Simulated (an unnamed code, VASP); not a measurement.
**Two plane-wave programs on Cr**

```
Cr
1.0
     4.20448    0.00000    0.00000
    -2.10224    3.64119    0.00000
     0.00000    0.00000    2.27816
Cr
3
Direct
  0.00000 0.00000 0.00000
  0.33333 0.66667 0.50000
  0.66667 0.33333 0.50000
```

Alike in both runs: task single point; functional RPBE; k mesh 10 × 10 × 15; occupations fermi-dirac, width 0.1 eV; no spin polarisation.

|  | VASP | unnamed code |
| --- | --- | --- |
| version | VASP 6.6.1 | unnamed code |
| potentials or method | VASP PAW PBE potentials, release 64 (Cr_pv) | plane waves (420 eV) with PAW, scalar-relativistic |
| plane-wave cutoff (eV) | 520 | 420 |
| valence electrons in the cell | 36 | 42 |

|  | VASP | unnamed code | unnamed code less VASP |
| --- | --- | --- | --- |
| pressure (GPa) | 9.6 | 9.9 | +0.28 |
| largest component of the traceless stress (GPa) | 0.89 | 0.88 | -0.016 |

With one functional, cell and mesh, what is left measures potentials, basis and numerics. The two sets of potentials don't hold the same shells in valence.

Caveats: the PAW data sets were made with another functional, which shifts forces and pressure a little (VASP); the run has no spin polarisation. Spin polarisation is off, so any magnetic state and its effect on volume and gap are missing.

Cost of the runs:

- unnamed code: 1.8 s of wall time on 2 threads of an Intel Xeon 6975P-C (Granite Rapids).

Each time is that of a single run on a host shared with other jobs, which can slow it. A time includes anything else that the run computed. The unnamed code was a development build. These times show the scale of the cost.
